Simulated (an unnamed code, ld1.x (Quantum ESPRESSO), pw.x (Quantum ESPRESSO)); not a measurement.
From atom to crystal: TM potential for Cr (Z = 24)

* Element: chromium (Cr)
* Generator: ld1.x (Quantum ESPRESSO) 7.5
* Type: norm-conserving Troullier–Martins (Kleinman–Bylander form)
* Functional: PBE
* Relativity: scalar-relativistic
* Frozen core: [Ar]
* Valence charge: 6
* Reference configuration: 3d5 4s1 4p0
* Partial waves: 4s (bound): rc 3.05 bohr; 4p (bound, empty): rc 3.15 bohr; 3d (bound): rc 1.85 bohr
* Local potential: all-electron potential smoothed inside 3.52 bohr (lloc = -1)
* Core correction: Bessel-smoothed model core inside 1.30 bohr

Atomic tests: cutoffs needed: 70 Ry and 90 Ry (the cutoffs (Ry, on a coarse ladder) from which the occupation-weighted sum of valence levels, in a spherical-Bessel basis at the reference potential, stays within 10 and 1 mRy of its value at 400 Ry); ghost test: no extra level below or beside the all-electron valence levels (s, p, d, f tested) (spherical-Bessel basis up to 400 Ry, 20 bohr box); configuration tests: 1 of 7 tests not solved or not reliable.

Crystal test: fcc Cr in pw.x 7.5, no spin, 15³ k-points, Fermi–Dirac smearing 0.01 Ry, cutoffs 110/440 Ry. The reference is all-electron LAPW (unnamed code) with the same functional, mesh and smearing; V0 and B0 come from Birch–Murnaghan fits to the pressures at five volumes. Errors are pseudo minus all-electron; Δ is the rms difference of the E(V) curves that follow from these fits, minima aligned, over ±6 % about the mean V0. Mesh and smearing are coarse, so the numbers serve the comparison and aren't converged zero-temperature values; the lattice is a test structure that the element need not adopt. Spin polarisation and strong correlation are left out, which matters for this element.

```tsv
V (Å³/atom)	P all-electron (GPa)	P pseudo (GPa)
11.350	12.72	34.59
11.648	5.67	25.57
11.947	-0.53	17.61
12.246	-5.97	10.60
12.544	-10.76	4.41
```

All-electron: a0 = 3.626 Å (V0 = 11.92 Å³/atom), B0 = 234.3 GPa.

Pseudopotential: mean pressure error (GPa): +18.33. The pressure does not cross zero within the volumes sampled, so no fit is given. The largest radius (3.52 bohr) exceeds half the bond length (2.42 bohr), so the spheres overlap, which is one possible source of error among others. This is a poor potential for the solid. Atomic configuration tests: 1 of 7 tests not solved or not reliable.

Task: At the middle volume, how do free energy and pressure move when the wave cutoff is lowered (ecutrho kept at four times it)?

Result:

| cutoff (Ry) | shift of F (meV/atom) | shift of P (GPa) |
| --- | --- | --- |
| 50 | +2052.6 | -147.79 |
| 66 | +108.5 | -13.51 |
| 88 | +3.2 | +0.26 |

The run at the middle volume (120 k-points, 7 iterations) took about 18 s on one core of a shared host (Neoverse-V2, 96 threads, 742 GiB, load 40).
